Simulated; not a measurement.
All numbers below come from an electronic-structure code, DFT PBE, scalar-relativistic, plane waves, PAW. Settings: cutoff 420 eV, Γ-centred meshes spaced at most about 0.3 Å⁻¹, and about 0.25 Å⁻¹ or finer for metals (2π included), Gaussian smearing. Spin is collinear in cells that carry moments; the others ran without spin or lost their moments.

Each guess is relaxed in cell and atoms at zero pressure, on a coarse mesh first where it starts far from rest and then on a converged one. The steps can't lower the symmetry of the start, but it can rise. Energies are static (0 K, no zero-point motion).

Two unrelaxed guesses for CoW4:

A. (collinear spin from parallel moments)

```cif
data_structure
_symmetry_space_group_name_H-M 'P6_3/mmc'
_symmetry_Int_Tables_number 194
_cell_length_a 2.8632
_cell_length_b 2.8632
_cell_length_c 22.4737
_cell_angle_alpha 90.000
_cell_angle_beta 90.000
_cell_angle_gamma 120.000
_cell_volume 159.55
loop_
_atom_site_label
_atom_site_type_symbol
_atom_site_symmetry_multiplicity
_atom_site_Wyckoff_symbol
_atom_site_fract_x
_atom_site_fract_y
_atom_site_fract_z
_atom_site_occupancy
Co1 Co 2 c 0.33333 0.66667 0.25000 1
W1 W 4 f 0.33333 0.66667 0.05000 1
W2 W 4 f 0.33333 0.66667 0.65000 1
```

B. (collinear spin from parallel moments)

```cif
data_structure
_symmetry_space_group_name_H-M 'R-3m:H'
_symmetry_Int_Tables_number 166
_cell_length_a 4.4856
_cell_length_b 4.4856
_cell_length_c 13.7345
_cell_angle_alpha 90.000
_cell_angle_beta 90.000
_cell_angle_gamma 120.000
_cell_volume 239.33
loop_
_atom_site_label
_atom_site_type_symbol
_atom_site_symmetry_multiplicity
_atom_site_Wyckoff_symbol
_atom_site_fract_x
_atom_site_fract_y
_atom_site_fract_z
_atom_site_occupancy
Co1 Co 3 a 0.00000 0.00000 0.00000 1
W1 W 6 c 0.33333 0.66667 0.86667 1
W2 W 6 c 0.66667 0.33333 0.73333 1
```

Task: Which guess leads to the lower structure, and by how much?

Result: B ends lower, by 189 meV/atom. A: P6_3/mmc at 16.0 Å³/atom → P6_3/mmc at 15.3 Å³/atom; B: R-3m at 16.0 Å³/atom → R-3m at 15.3 Å³/atom. Counting all near atoms (those within 1.25 times the shortest distance at each site; a plus sign parts nearer from farther groups), the end of A has Co 12, W 12 and the end of B has Co 8+6, W 8+6. End of A. Conventional cell: a = 2.764 Å, c = 23.141 Å. Co has 6 W at 2.62 Å and 6 Co at 2.76 Å; around W on its first site lie 6 W at 2.76 Å and 6 W at 2.94–2.95 Å; around W on its second site lie 3 Co at 2.62 Å, 6 W at 2.76 Å and 3 W at 2.94 Å. End of B. Conventional cell: a = 4.437 Å, c = 13.497 Å. Co is surrounded by 8 W at 2.72–2.74 Å and 6 W at 3.11 Å; around W on its first site lie 7 W at 2.66–2.74 Å, 1 Co at 2.74 Å, 3 Co at 3.11 Å and 3 W at 3.15 Å; W on its second site is surrounded by 5 W at 2.66–2.70 Å, 3 Co at 2.72 Å and 6 W at 3.13–3.15 Å.

Ends held by symmetry can be saddle points. Even the lowest of the cells shown lies +0.20 eV/atom against the elements. Spin–orbit coupling, which can matter for W, is left out. Another magnetic order may lie lower. Some structure types and database cells were kept out of the candidates from the start, so a known form may be missing.
